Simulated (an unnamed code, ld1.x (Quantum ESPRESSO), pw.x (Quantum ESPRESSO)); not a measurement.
## Equation-of-state test of one TM potential (ruthenium)

ld1.x (Quantum ESPRESSO) 7.5 input, shortened:

```
&input
   title='Ru', zed=44., rel=1, dft='PBE', iswitch=3,
   config='[Kr] 4d7 5s1 5p0'
 /
 &inputp
   pseudotype=2, tm=.true., lloc=-1, rcloc=2.50,
   nlcc=.true.
 /
3
5S  1  0   1.00   0.00  2.25  2.25  0.0
5P  2  1   0.00   0.00  3.05  3.05  0.0
4D  3  2   7.00   0.00  1.20  1.20  0.0
 &test
   configts(1)='4d7 5s1 5p0'
 /
```

Atomic tests: cutoffs needed: 70 Ry and 90 Ry (the cutoffs (Ry, on a coarse ladder) from which the occupation-weighted sum of valence levels, in a spherical-Bessel basis at the reference potential, stays within 10 and 1 mRy of its value at 400 Ry); ghost test: no extra level below or beside the all-electron valence levels (s, p, d, f tested) (spherical-Bessel basis up to 400 Ry, 20 bohr box); largest excitation error: -430 meV (all-electron minus pseudo) for 4d5 5s0 5p0, out of 7 test configurations.

Crystal test: fcc Ru in pw.x 7.5, no spin, 15³ k-points, Fermi–Dirac smearing 0.01 Ry, cutoffs 110/440 Ry. The lattice is a test structure that the element need not adopt, and mesh and smearing are coarse.

pw.x input:

```
&control
  calculation='scf', prefix='x', pseudo_dir='./', outdir='./tmp', tstress=.true., disk_io='none'
/
&system
  ibrav=0, nat=1, ntyp=1, ecutwfc=110, ecutrho=440, nbnd=11,
  occupations='smearing', smearing='fd', degauss=0.01
/
&electrons
  conv_thr=1e-09, mixing_beta=0.4, electron_maxstep=70
/
ATOMIC_SPECIES
Ru 1.0 Ru.UPF
CELL_PARAMETERS angstrom
  0.00000000 1.90442183 1.90442183
  1.90442183 0.00000000 1.90442183
  1.90442183 1.90442183 0.00000000
ATOMIC_POSITIONS crystal
Ru 0.0000 0.0000 0.0000
K_POINTS automatic
15 15 15 0 0 0
```

```bash
pw.x < Ru.scf.in > Ru.scf.out
```

How does the run end?

It converges; the pressure is 2.16 GPa against 0.83 GPa from all-electron LAPW. The largest radius (3.05 bohr) exceeds half the bond length (2.54 bohr), so the spheres overlap, which is one possible source of error among others. The logarithmic derivative shows an extra or strongly shifted pseudo pole above the reference energy (s near 1.03 Ry). The log shows:

```
     number of electrons       =         8.00
     number of Kohn-Sham states=           11
     kinetic-energy cutoff     =     110.0000  Ry
     charge density cutoff     =     440.0000  Ry
     scf convergence threshold =      1.0E-09
     Exchange-correlation= PBE
     number of k points=   120  Fermi-Dirac smearing, width (Ry)=  0.0100
     iteration #  1     ecut=   110.00 Ry     beta= 0.40
     total energy              =     -48.04788461 Ry
     estimated scf accuracy    <       0.15897574 Ry
     iteration #  2     ecut=   110.00 Ry     beta= 0.40
     total energy              =     -48.06725223 Ry
     estimated scf accuracy    <       0.00415494 Ry
     iteration #  3     ecut=   110.00 Ry     beta= 0.40
     total energy              =     -48.06827762 Ry
     estimated scf accuracy    <       0.00010767 Ry
     iteration #  4     ecut=   110.00 Ry     beta= 0.40
     total energy              =     -48.06828305 Ry
     estimated scf accuracy    <       0.00004342 Ry
     iteration #  5     ecut=   110.00 Ry     beta= 0.40
     total energy              =     -48.06829135 Ry
     estimated scf accuracy    <       0.00000001 Ry
     iteration #  6     ecut=   110.00 Ry     beta= 0.40
     total energy              =     -48.06829141 Ry
     estimated scf accuracy    <          5.2E-09 Ry
     iteration #  7     ecut=   110.00 Ry     beta= 0.40
     the Fermi energy is    16.2083 ev
!    total energy              =     -48.06829141 Ry
     estimated scf accuracy    <          4.0E-10 Ry
     smearing contrib. (-TS)   =      -0.00483515 Ry
     The total energy is F=E-TS. E is the sum of the following terms:
     one-electron contribution =      14.68415791 Ry
     hartree contribution      =       2.09296413 Ry
     xc contribution           =     -24.07306367 Ry
     ewald contribution        =     -40.76751462 Ry
     convergence has been achieved in   7 iterations
          total   stress  (Ry/bohr**3)                   (kbar)     P=       21.58
     Message from routine punch:
     Nothing written, as per user request (disk_io='none')
```

One of the runs behind this took 1.5 s (wall time) on one thread of Arm Neoverse V1. The machine was shared with other jobs, which can slow a run.
